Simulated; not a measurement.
input.yaml

```yaml
crystal:
  lattice:
    - [4.1385557033, 0.0, 0.0]
    - [-2.0692778517, 3.5840943741, 0.0]
    - [0.0, 0.0, 32.0]
  atoms:
    - { symbol: Ca, position: [0.0, 0.0, 0.5025777637] }
    - { symbol: Cl, position: [0.3333333333, 0.6666666667, 0.5456114463] }
    - { symbol: Br, position: [0.6666666667, 0.3333333333, 0.45181079] }
  periodic: [true, true, false]
basis:
  ecutwfc: 420
kpoints:
  mp_grid: { grid: [6, 6, 1] }
  band_path:
    path:
      - [0, 0, 0]
      - [0.5, 0, 0]
      - [0.3333333333333, 0.3333333333333, 0]
      - [0, 0, 0]
    npoints: 16
hamiltonian:
  xc: pbe
  dispersion: d3bj
scf:
  occupations: { method: gaussian, width: 0.02 }
output:
  forces: true
  stress: true
  eigenvalues: true
  populations: true
  write_density: true
  write_potential: true
  elf: true
  volumetric_format: npy
magnetization:
  noncollinear: true
  spin_orbit: true
```

Run as
```bash
dft run input.yaml --threads 1 --pin off --max-ram 3072MiB --backend cpu --events-out ev --progress --plain --runs-dir out
```

Theory: DFT PBE+D3(BJ), spin-orbit coupling, plane waves, PAW.

Part of what the program printed, abridged:

```
Pseudopotentials: kind: paw_fr
Pseudopotential: Ca, paw_fr, valence charge 10, recommended cutoff 420 eV (normal)#standard-fr
Pseudopotential: Cl, paw_fr, valence charge 7, recommended cutoff 420 eV (normal)#standard-fr
Pseudopotential: Br, paw_fr, valence charge 7, recommended cutoff 420 eV (normal)#standard-fr
Functional definition: PBE
non-collinear run that drives no moment, with spin-orbit: no starting moment large enough to seed its density (crystal.atoms[].spin), no starting occupations that ask for one, no magnetisation constraint and no magnetic field, so the semilocal B_xc is pinned to zero
Crystal: 3 atoms, lattice volume = 474.655 Å³
Basis set: ecut = 420 eV, 9131 PW (Γ), exchange–correlation on 60×60×432 points (8 copies of the dense FFT grid, shifted against one another)
Bands: 32, of which v1, the nominal top of the filled ones, is band 24 counted from 1 (23 counted from 0)
Symmetry: 6 space group operations + 6 with time reversal
Magnetic group: BNS 156.50 (UNI 1280), of the structure as read, at distance tolerance 7.8e-5 Å
k-points: 7 of 36 (time reversal used)
Projection manifold: j_resolved (fully-relativistic pseudo-atomic orbitals)
Initial density: superposition of atomic densities (neutral atoms: chi_scale 0, normalization atom)
Initial wavefunctions: pseudopotential atomic-orbital guess
Functional: x = pbe(κ = 0.804, μ = 0.21951497), c = pbe(β = 0.06672455)
SCF iter   1: F=—  HF=-5687.302881 eV  |F-HF|=—  |Δ(HF+E_count)|=         —  Δρ=1.02e-2  dr2=9.06e-1  dr2_m=0.00e0 (ungated) ethr=3.10e-3  |M|=0.00e0 ∫|m|=0.00e0 μB  |m|>n=0.0e0 m-floor=0.0e0 τ_xc=0.0e0  β_m=0.30  ⟨swp⟩=18.3  Hψ=2072  notcnv=0
SCF iter   2: F=—  HF=-5687.105108 eV  |F-HF|=—  |Δ(HF+E_count)|=   1.98e-1  Δρ=5.40e-3  dr2=2.05e-1  dr2_m=0.00e0 (ungated) ethr=3.10e-3  |M|=0.00e0 ∫|m|=0.00e0 μB  |m|>n=0.0e0 m-floor=0.0e0 τ_xc=0.0e0  β_m=0.43  ⟨swp⟩=2.1  Hψ=369  notcnv=0  defer=12
SCF iter   3: F=—  HF=-5687.108177 eV  |F-HF|=—  |Δ(HF+E_count)|=   3.07e-3  Δρ=2.19e-3  dr2=1.93e-2  dr2_m=0.00e0 (ungated) ethr=8.55e-4  |M|=0.00e0 ∫|m|=0.00e0 μB  |m|>n=0.0e0 m-floor=0.0e0 τ_xc=0.0e0  β_m=0.62  ⟨swp⟩=2.9  Hψ=370  notcnv=0  defer=16
SCF iter   4: F=—  HF=-5687.121145 eV  |F-HF|=—  |Δ(HF+E_count)|=   1.30e-2  Δρ=9.09e-4  dr2=1.30e-2  dr2_m=0.00e0 (ungated) ethr=8.04e-5  |M|=0.00e0 ∫|m|=0.00e0 μB  |m|>n=0.0e0 m-floor=0.0e0 τ_xc=0.0e0  β_m=0.50  ⟨swp⟩=4.3  Hψ=488  notcnv=0  defer=16
SCF iter   5: F=—  HF=-5687.117905 eV  |F-HF|=—  |Δ(HF+E_count)|=   3.24e-3  Δρ=2.20e-4  dr2=4.03e-4  dr2_m=0.00e0 (ungated) ethr=5.41e-5  |M|=0.00e0 ∫|m|=0.00e0 μB  |m|>n=0.0e0 m-floor=0.0e0 τ_xc=0.0e0  β_m=0.51  ⟨swp⟩=2.9  Hψ=360  notcnv=0  defer=16
SCF iter   6: F=—  HF=-5687.117821 eV  |F-HF|=—  |Δ(HF+E_count)|=   8.42e-5  Δρ=6.89e-5  dr2=2.99e-5  dr2_m=0.00e0 (ungated) ethr=1.68e-6  |M|=0.00e0 ∫|m|=0.00e0 μB  |m|>n=0.0e0 m-floor=0.0e0 τ_xc=0.0e0  β_m=0.54  ⟨swp⟩=3.7  Hψ=488  notcnv=0  defer=16
SCF iter   7: F=—  HF=-5687.117921 eV  |F-HF|=—  |Δ(HF+E_count)|=   1.00e-4  Δρ=3.35e-5  dr2=1.79e-5  dr2_m=0.00e0 (ungated) ethr=1.25e-7  |M|=0.00e0 ∫|m|=0.00e0 μB  |m|>n=0.0e0 m-floor=0.0e0 τ_xc=0.0e0  β_m=0.46  ⟨swp⟩=2.9  Hψ=374  notcnv=0  defer=16
SCF iter   8: F=—  HF=-5687.117919 eV  |F-HF|=—  |Δ(HF+E_count)|=   1.62e-6  Δρ=1.65e-5  dr2=2.26e-6  dr2_m=0.00e0 (ungated) ethr=7.47e-8  |M|=0.00e0 ∫|m|=0.00e0 μB  |m|>n=0.0e0 m-floor=0.0e0 τ_xc=0.0e0  β_m=0.61  ⟨swp⟩=2.3  Hψ=286  notcnv=0  defer=16
SCF iter   9: F=-5687.117920 eV  HF=-5687.117920 eV  |F-HF|=3.32e-8  |Δ(HF+E_count)|=   6.27e-7  Δρ=2.68e-6  dr2=2.01e-8  dr2_m=0.00e0 (ungated) ethr=4.17e-10  |M|=0.00e0 ∫|m|=0.00e0 μB  |m|>n=0.0e0 m-floor=0.0e0 τ_xc=0.0e0  ⟨swp⟩=25.7  Hψ=2537  notcnv=0
SCF 1 converged in 9 iterations: F = -5687.117920 eV  dr2 = 2.01e-8
WARN: The output density's exchange-correlation potential varies sharply where the density is thin. Do not read a vacuum level from v_tot or v_xc, or from such a field of the output density. On a cell that repeats whose density bears no net charge and no dipole along the vacuum's axis use v_es (v_loc + v_h of the components); under efield.dipole_correction with no amplitude use v_es + v_field, which holds any external_charges[].barrier, or the levels of the report's work_function block, which leave it out; under a non-zero efield.amplitude the vacuum is tilted and has no level; on a cell that repeats and bears such a dipole with no correction it is tilted too, and efield.dipole_correction wi ...
SCF converged after 9 iterations
Magnetization: |M| = 0.0000 μB, M = (+0.0000, +0.0000, +0.0000) μB
Absolute magnetization: 0.0000 μB (∫|m|)
  site 0: m = (+0.0000, +0.0000, +0.0000) μB, |m| = 0.0000 μB  (R = 1.14 Å)
  site 1: m = (+0.0000, +0.0000, +0.0000) μB, |m| = 0.0000 μB  (R = 1.14 Å)
  site 2: m = (+0.0000, +0.0000, +0.0000) μB, |m| = 0.0000 μB  (R = 1.19 Å)
Free energy (F): -5687.117920 eV
Harris-Foulkes:  -5687.117920 eV  (|F-HF|=3.32e-8)
Internal energy: -5687.117920 eV  (E = F + TS)
E sigma→0 (E₀):  -5687.117920 eV
Fermi energy:    -4.990115 eV
--- Per-component energies (eV) ---
  E_band       = -441.981080
  E_kinetic    = 573.360643
  E_local      = -24243.167930  (includes V_loc(G=0)·N_el)
  E_nonlocal   = 162.314068
  E_hartree    = 11768.392445
  E_xc         = -510.006760
  E_vxc        = -398.218255  (∫ρ·V_xc dr)
  E_paw        = -3764.734425  (= ΣΔE_a)
  E_vpaw       = -73.060603  (= ΣTr[D̂ρ^β])
  E_aug_tail   = 0.000084  (compensation charges beyond the density's cutoff)
  E_ewald      = 10327.209607
  E_disp       = -0.485653  (pairwise vdW)
  E_smearing   =  0.000000  (= −TS)
--- Forces (eV/Å), atoms counted from 1 ---
  atom   1  Ca     0.00000000     0.00000000     0.00181461
  atom   2  Cl     0.00000000     0.00000000    -0.00087198
  atom   3  Br     0.00000000     0.00000000    -0.00093454
--- 2D stress c σ (N/m, compression-positive) ---
        0.013199       0.000000       0.000000
        0.000000       0.013199       0.000000
        0.000000       0.000000       0.000000
  P = ½ c Tr σ = 0.0132 N/m
--- Band table (eV; the first three rows and the last of 7) ---
  k-point 0: bands = ["-46.2087", "-46.2087", "-27.4790", "-27.4790", "-27.1221", "-27.1221", "-27.0709", "-27.0709", "-20.7798", "-20.7798", "-20.0895", "-20.0895", "-9.5820", "-9.5820", "-8.9701", "-8.9701", "-8.8858", "-8.8858", "-8.1078", "-8.1078", "-7.6773", "-7.6773", "-7.4758", "-7.4758", "-2.1124 (-2.1124°)", "-2.1124 (-2.1124°)", "-1.7501", "-1.7501", "-1.7500", "-1.7500", "-1.3242", "-1.3242"]
  k-point 1: bands = ["-46.2073", "-46.2073", "-27.4870", "-27.4833", "-27.1284", "-27.1231", "-27.0874", "-27.0863", "-20.7250", "-20.7222", "-20.0735", "-20.0716", "-9.4946", "-9.4915", "-9.1880", "-9.1587", "-8.9259", "-8.9230", "-8.3388", "-8.1058", "-7.9858", "-7.7302", "-7.6795", "-7.6317", "-2.0287", "-2.0250", "-1.4758", "-1.4748", "-1.4541", "-1.4528", "-1.2181", "-1.2095"]
  k-point 2: bands = ["-46.2045", "-46.2045", "-27.5033", "-27.4996", "-27.1484", "-27.1430", "-27.1013", "-27.1001", "-20.6328", "-20.6297", "-20.0172", "-20.0150", "-9.6694", "-9.6619", "-9.3135", "-9.2650", "-8.9452", "-8.9379", "-8.7016", "-8.5137", "-8.1337", "-7.9698", "-7.8339", "-7.8138", "-2.3574", "-2.3541", "-1.0764", "-1.0694", "-0.9229", "-0.9219", "-0.6500", "-0.6498"]
  k-point 6: bands = ["-46.2024", "-46.2024", "-27.5156", "-27.5076", "-27.1573", "-27.1444", "-27.1244", "-27.1208", "-20.5792", "-20.5744", "-19.9577", "-19.9547", "-9.5348", "-9.4996", "-9.4946", "-9.4594", "-9.2405", "-9.1147", "-8.6473", "-8.5697", "-8.3931", "-8.3628", "-8.0911", "-8.0783", "-1.4647", "-1.4594", "-1.4565", "-1.4389", "-1.1921", "-1.1561", "-0.2530", "-0.2467"]
  ° read free of the cell's end (the report's vacuum.weakly_bound_levels)
--- Löwdin populations: 3 sites ---
  site symbol q [e]
     0     Ca      8.3948
     1     Cl      7.7021
     2     Br      7.6387
  spilling = 0.011016 (of n_electrons = 24.000000)
```

The calculation finished and met its thresholds.

Timing: the PBE+D3(BJ) single point with spin-orbit coupling behind this (3 atoms in its input) took 2 min of wall time on one thread (processor not recorded). The program was a development build.
